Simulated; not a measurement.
BeS (P6_3mc)

All numbers below come from an electronic-structure code, DFT PBE, scalar-relativistic, plane waves, PAW.

Cutoff 420 eV; k points 12×12×2 on the computed 8-atom cell (Γ-centred); Gaussian smearing, width 0.02 eV; no spin polarisation.

The structure is relaxed at this level of theory with its symmetry kept, and needn't be the ground state of this composition.

```cif
data_structure
_symmetry_space_group_name_H-M 'P6_3mc'
_symmetry_Int_Tables_number 186
_cell_length_a 3.4434
_cell_length_b 3.4434
_cell_length_c 11.2960
_cell_angle_alpha 90.000
_cell_angle_beta 90.000
_cell_angle_gamma 120.000
_cell_volume 116.00
loop_
_atom_site_label
_atom_site_type_symbol
_atom_site_symmetry_multiplicity
_atom_site_Wyckoff_symbol
_atom_site_fract_x
_atom_site_fract_y
_atom_site_fract_z
_atom_site_occupancy
Be1 Be 2 a 0.00000 0.00000 0.18680 1
Be2 Be 2 b 0.33333 0.66667 0.43712 1
S1 S 2 a 0.00000 0.00000 0.99992 1
S2 S 2 b 0.33333 0.66667 0.24930 1
```

(1) Formation energy from the elements' standard states (uncorrected)?

(2) Kohn–Sham band gap?

(3) Orbital (Löwdin) character of the top 1 eV of the valence band?

(4) Electron masses at the edge by direction of the standard setting (m_e; one valley, along these axes only; no spin-orbit coupling)?

(5) Hole masses at the edge by direction of the standard setting (m_e; one valley, along these axes only; no spin-orbit coupling)?

(6) Bader charge by site (e)?

Results:

(1) -1.068 eV/atom.

(2) 3.61 eV, indirect from Γ to M.

(3) S 3p 93 %, unprojected 6 %.

(4) x: 0.33; y: 0.74; z: 0.37.

(5) x: 1.6, 0.27; y: 1.7, 0.27; z: 1.4, 1.4.

(6) Be (2 in the cell) 1.63, Be (2 in the cell) 1.62, S (2 in the cell) -1.63, S (2 in the cell) -1.62.

The cell was found from a structure generator's guess, not taken from experiment. Kohn–Sham gaps at this level usually fall short of measured ones.

Wall times with 8 atoms in the input, where recorded: PBE cell relaxation, 66 s; PBE single point, 4.9 min. They ran on one thread of Intel Xeon at 2.5 GHz (Skylake/Cascade Lake). Launch command: `dft run input.yaml --threads 1 --pin off --max-ram 2560MiB --backend cpu --events-out ev --progress --plain --runs-dir out`. This isn't a like-for-like benchmark. The hosts were shared with other jobs. The program was a development build.
